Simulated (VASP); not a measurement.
Input of a VASP 6.6.1 run:

The input POSCAR:

```
CaHI
1.0
    4.1526270000      0.0000000000      0.0000000000
    0.0000000000      4.1526270000      0.0000000000
    0.0000000000      0.0000000000      8.5151460000
Ca H I
2 2 2
Direct
    0.0000000000      0.5000000000      0.1400000000
    0.5000000000      0.0000000000      0.8600000000
    0.0000000000      0.0000000000      0.0000000000
    0.5000000000      0.5000000000      0.0000000000
    0.0000000000      0.5000000000      0.6700000000
    0.5000000000      0.0000000000      0.3300000000
```

The input INCAR.step1:

```
SYSTEM = CaHI
ALGO = Normal
EDIFF = 1E-4
ENCUT = 520
GGA = PE
ISMEAR = 0
LASPH = .True.
LCHARG = .False.
LREAL = .False.
LWAVE = .True.
NBANDS = 27
NELM = 60
PREC = Accurate
SIGMA = 0.0569
```

The input INCAR.step2:

```
SYSTEM = CaHI
ALGO = Normal
EDIFF = 1E-7
ENCUT = 520
ISIF = 2
ISMEAR = 0
ISTART = 1
LASPH = .True.
LCHARG = .False.
LMIXTAU = .True.
LREAL = .False.
LWAVE = .False.
METAGGA = R2SCAN
NBANDS = 27
NELM = 60
PREC = Accurate
SIGMA = 0.0569
```

KPOINTS

```
k-points
0
Gamma
  4 4 2
  0 0 0
```

Potentials or basis: VASP PAW PBE potentials, release 64 (Ca_sv, H, I).

Run with:

```bash
$ cat potpaw_PBE.64/Ca_sv/POTCAR potpaw_PBE.64/H/POTCAR potpaw_PBE.64/I/POTCAR > POTCAR
$ cp INCAR.step1 INCAR
$ mpirun -np 1 vasp_std > vasp.out
$ cp INCAR.step2 INCAR
$ mpirun -np 1 vasp_std > vasp.out
```

(1) Estimate the largest force.

(2) Estimate the pressure.

(3) What does it give for the band gap on the k mesh?

Results:

(1) 0.413 eV/Å.

(2) -1.7 GPa.

(3) 3.36 eV, indirect (least direct gap 3.84 eV).

Caveat: the PAW data sets were made with another functional, which shifts forces and pressure a little; spin-orbit coupling is left out, which moves the levels of the heavy elements.

Timing: the r2SCAN single point behind this (6 atoms in its input) took 2.2 min of wall time on one MPI rank of Intel Xeon Platinum 8559C (Emerald Rapids). The host was shared, so the time is rough.
